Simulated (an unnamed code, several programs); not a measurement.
CsBr (h-MgO type), relaxed with PBE in the unnamed code (plane waves, PAW): the symmetry is P6_3/mmc (No. 194, hexagonal); conventional cell a = 6.243 Å, c = 7.333 Å, 61.89 Å³ an atom. Cs is surrounded by 5 Br at 3.60–3.67 Å; Br is surrounded by 5 Cs at 3.60–3.67 Å. The cell was then scaled with its shape and fractional coordinates held, which makes it stiffer than a relaxed compression. Simulation only: spin-unpolarised, and no claim that this is the phase found in nature.

```tsv
V (Å³/atom)	E (meV/atom)
58.172	6.47
60.029	1.55
61.885	0.00
65.598	4.91
```

Problem. Pass a cubic E = c₀ + c₁u + c₂u² + c₃u³, with u = V − 61.421 Å³, through these points.

Solution. c₀ = 0.10, c₁ = -0.414, c₂ = 0.432, c₃ = -0.0136 (meV and Å³).

Problem. Where is the minimum, and what bulk modulus follows?

Solution. dE/du = 0 at u = +0.491, so V₀ = 61.91 Å³. B = V₀ d²E/dV² = 61.91 × (2c₂ + 6c₃u) = 61.91 × 0.823 = 51 meV/Å³, and 1 meV/Å³ is 0.16022 GPa: 8 GPa. A third-order Birch-Murnaghan fit to all five points gives 61.92 Å³ and 8 GPa.

Problem. Predict the energy and the pressure at the withheld volume, 63.742 Å³.

Solution. With u = +2.321: E ≈ 1.30 meV and P = −dE/dV ≈ -0.22 GPa. The run gives 1.27 meV and, from its stress, -0.22 GPa.

Cost: 5 of the runs behind this (PBE single point; inputs of 4 atoms) took 2.9 to 3.2 s of wall time each (median 3.1 s), on 2 threads of Arm Neoverse V2. Launch command: `dft run input.yaml --threads 2 --pin off --max-ram 2764MiB --backend cpu --events-out ev --progress --plain --runs-dir out`. The hosts were shared, so the times are rough. The unnamed code was a development build.
